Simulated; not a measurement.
MoP:

```xyz
2
Lattice="0.0000 2.6527 2.6527 2.6527 0.0000 2.6527 2.6527 2.6527 0.0000" Properties=species:S:1:pos:R:3 pbc="T T T"
Mo    2.6527    2.6527    2.6527
P     0.0000    0.0000    0.0000
```

The cell was built by a generator and needn't be a form met in nature.

* Program: an electronic-structure code
* Task: relaxation of cell and atoms
* Functional: PBEsol
* Potentials or basis: built-in PAW
* Cutoff: 420 eV (not typed: the program's choice for these potentials)
* k mesh: 9 × 9 × 9
* Occupations: fermi-dirac, width 0.05 eV
* Spin: no spin polarisation

At the start: volume 18.67 Å³/atom.

Where does the relaxation end?

It ends after 6 steps and the volume is 14.72 Å³/atom (-21.1 %); space group Fm-3m (No. 225, to 0.05 Å).

The path:
| step | energy change (eV) | largest force (eV/Å) | volume (Å³) |
| --- | --- | --- | --- |
| 1 | 0.0000 | 0.0000 | 37.33 |
| 2 | -0.7486 | 0.0000 | 32.13 |
| 3 | -0.8345 | 0.0000 | 28.01 |
| 4 | -0.8827 | 0.0000 | 29.67 |
| 5 | -0.8839 | 0.0000 | 29.45 |
| 6 | -0.8831 | 0.0000 | 29.45 |

Final structure:
```
Mo P
1.0
     0.00000    2.45105    2.45105
     2.45105    0.00000    2.45105
     2.45105    2.45105    0.00000
Mo P
1 1
Direct
  0.50000 0.50000 0.50000
  0.00000 0.00000 0.00000
```

Caveat: the volume moved by over 15 %; the plane-wave basis is chosen anew once the cell has moved, so the energies of steps on either side of that aren't comparable; the PAW data sets come from PBE, with cores solved anew for the run's functional, which leaves a small shift of forces and pressure.

The PBEsol cell relaxation behind this (2 atoms in its input) took 4.1 s (wall time) on 2 threads of Arm Neoverse V2, with a peak memory of 0.3 GiB. Command: `dft run input.yaml --threads 2 --pin off --max-ram 5632MiB --backend cpu --events-out ev --progress --plain --runs-dir out`. The host was shared with other jobs. The program was a development build.
